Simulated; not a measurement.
## Notes on Ca$_{3}$BiO

```
CELL_PARAMETERS angstrom
4.83461 0.02618 0.06839
0.02618 4.85440 0.04276
0.06839 0.04276 4.75312
ATOMIC_POSITIONS crystal
O 0.48794 0.50477 0.49916
Bi 0.00660 0.00805 0.01897
Ca 0.01461 0.51662 0.51226
Ca 0.47371 0.97298 0.51026
Ca 0.50844 0.50130 0.99232
```

Method: PBE, collinear spin; PAW, plane waves to 420 eV, 4×4×4 Γ-centred mesh, gaussian occupations (width 0.1469 eV), atoms fixed.

The state carries no moments; the state need not be the lowest.

- Forces: The largest is on Ca4: 1.29 eV/Å, components (0.65, 1.09, -0.22). It makes 146° with the line to a nearest neighbour, O1 at 2.27 Å, pointing away from it.
- Charges: Bader charges in e: Ca +1.22, Bi -2.16, O -1.51. In the mean Ca gives up most and Bi takes most.
- Electronic structure: It is a metal, with about 2 states/eV a cell as the mean within 0.25 eV of the Fermi level.
- Stress: The pressure is 3.6 GPa (compression positive), so with the atoms held at these fractions the cell would first expand; the forces are large, so a full relaxation may end otherwise. The principal stresses 2.3, 3.6, 4.8 GPa differ, so its shape would change too.

Origin: a cell with a point defect, so it need not be a known compound. Caveats: the input typed no starting moments; an odd electron count with no moments left, so an order that this cell can't hold may lie lower; the k mesh is coarse if the cell is a metal.

Timing: the run behind this (5 atoms in its input) took 71 s of wall time on one thread (processor not recorded). The program was a development build.
